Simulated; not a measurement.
All numbers below come from DFT PBE, scalar-relativistic, plane waves, PAW. All cells share a 420 eV cutoff and Γ-centred k meshes spaced at most about 0.3 Å⁻¹ (about 0.25 or finer for metals, 2π included). No spin polarisation.

Temperature and zero-point effects are left out.

Question: Which of these relaxed structures of TlO2 is the lowest in energy?
A.

```cif
data_structure
_symmetry_space_group_name_H-M 'P-3m1'
_symmetry_Int_Tables_number 164
_cell_length_a 3.5040
_cell_length_b 3.5040
_cell_length_c 4.0045
_cell_angle_alpha 90.000
_cell_angle_beta 90.000
_cell_angle_gamma 120.000
_cell_volume 42.58
loop_
_atom_site_label
_atom_site_type_symbol
_atom_site_symmetry_multiplicity
_atom_site_Wyckoff_symbol
_atom_site_fract_x
_atom_site_fract_y
_atom_site_fract_z
_atom_site_occupancy
Tl1 Tl 1 a 0.00000 0.00000 0.00000 1
O1 O 2 d 0.33333 0.66667 0.26286 1
```

B.

```cif
data_structure
_symmetry_space_group_name_H-M 'F-43m'
_symmetry_Int_Tables_number 216
_cell_length_a 5.4680
_cell_length_b 5.4680
_cell_length_c 5.4680
_cell_angle_alpha 90.000
_cell_angle_beta 90.000
_cell_angle_gamma 90.000
_cell_volume 163.49
loop_
_atom_site_label
_atom_site_type_symbol
_atom_site_symmetry_multiplicity
_atom_site_Wyckoff_symbol
_atom_site_fract_x
_atom_site_fract_y
_atom_site_fract_z
_atom_site_occupancy
Tl1 Tl 4 c 0.25000 0.25000 0.25000 1
O1 O 4 b 0.50000 0.00000 0.00000 1
O2 O 4 d 0.25000 0.25000 0.75000 1
```

C.

```cif
data_structure
_symmetry_space_group_name_H-M 'P6/mmm'
_symmetry_Int_Tables_number 191
_cell_length_a 3.7607
_cell_length_b 3.7607
_cell_length_c 3.2659
_cell_angle_alpha 90.000
_cell_angle_beta 90.000
_cell_angle_gamma 120.000
_cell_volume 40.00
loop_
_atom_site_label
_atom_site_type_symbol
_atom_site_symmetry_multiplicity
_atom_site_Wyckoff_symbol
_atom_site_fract_x
_atom_site_fract_y
_atom_site_fract_z
_atom_site_occupancy
Tl1 Tl 1 a 0.00000 0.00000 0.00000 1
O1 O 2 d 0.33333 0.66667 0.50000 1
```

Answer: A. The next of these, B, lies 0.46 eV/atom higher. Forms: A P-3m1; B F-43m; C AlB2 type, P6/mmm. Counting O atoms around Tl (those within 1.25 times the shortest such distance or 1.15 times the sum of covalent radii; a plus sign parts nearer from farther groups; the shortest distance is added where it is long for a bond): A has Tl 6; B has Tl 4+6; C has Tl 12 from 2.7 Å. All come from invented guesses. The lowest form computed isn't among them: it has space group Pmmm (No. 47), 21.8 Å³/atom and lies 96 meV/atom below the best shown.

No dispersion correction is applied, so the spacing and binding between layers, chains or molecules are poorly described (P-3m1), and this can change margins and order among such cells. These runs have no spin–orbit coupling, which can matter for Tl. In P-3m1, F-43m, P6/mmm an odd number of electrons in the primitive cell allows no gap without spin; a larger cell or a magnetic state could open one. A magnetic state wasn't ruled out in cells without spin, among them P-3m1, F-43m, P6/mmm. Cells relaxed within their symmetry can be saddle points. Some candidate types were left out of the draw beforehand, so a known form may be missing.
